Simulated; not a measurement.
Computed with an electronic-structure code, DFT PBE, scalar-relativistic, plane waves, PAW. Settings: cutoff 420 eV, Γ-centred meshes spaced at most about 0.3 Å⁻¹, and about 0.25 Å⁻¹ or finer for metals (2π included), Gaussian smearing. No spin polarisation.

Temperature and zero-point effects are left out.

Two forms of Lu₂SiF₃ were relaxed alike.

1.

```
CELL_PARAMETERS angstrom
7.22614 0.00000 0.00000
-3.61307 6.25802 0.00000
0.00000 0.00000 3.31706
ATOMIC_POSITIONS crystal
Lu 0.33333 0.66667 0.50000
Lu 0.66667 0.33333 0.50000
Si 0.00000 0.00000 0.00000
F 0.50000 0.00000 0.50000
F 0.00000 0.50000 0.50000
F 0.50000 0.50000 0.50000
```

2.

```
CELL_PARAMETERS angstrom
-2.34717 2.34717 5.02078
2.34717 -2.34717 5.02078
2.34717 2.34717 -5.02078
ATOMIC_POSITIONS crystal
Lu 0.79305 0.79305 0.00000
Lu 0.20695 0.20695 0.00000
Si 0.50000 0.50000 0.00000
F 0.75000 0.25000 0.50000
F 0.25000 0.75000 0.50000
F 0.00000 0.00000 0.00000
```

Question: Which is lower in energy, and by how much?

Answer: Cell 2 is lower, by 111 meV/atom. Cell 1 has space group P6/mmm (No. 191), 25.0 Å³/atom and no gap on its mesh; cell 2 has space group I4/mmm (No. 139), 18.4 Å³/atom and no gap. The shortest distance is 2.09 Å (Lu–F) in cell 1 and 2.08 Å (Lu–F) in cell 2. The denser one is the lower, and pressure would at first widen the difference. In cell 1, Lu is surrounded by 3 F at 2.09 Å; Si has 2 Si at 3.32 Å (long against the sum of covalent radii); F has 2 Lu at 2.09 Å. In cell 2, Lu is surrounded by 1 F at 2.08 Å, 4 F at 2.39 Å and 1 Si at 2.94 Å; Si is surrounded by 2 Lu at 2.94 Å and 12 F at 3.32–3.44 Å; around F on a site of symmetry -4m2 lie 4 Lu at 2.39 Å, 8 F at 3.32–3.44 Å and 4 Si at 3.44 Å; 1 more site not described. Both come from invented guesses. The lowest form computed isn't among them: it has space group P6/mmm (No. 191), 15.2 Å³/atom and lies 265 meV/atom below the best shown.

In P6/mmm, I4/mmm an odd number of electrons in the primitive cell allows no gap without spin; a larger cell or a magnetic state could open one. Cells relaxed within their symmetry can be saddle points. Some candidate types were left out of the draw beforehand, so a known form may be missing.
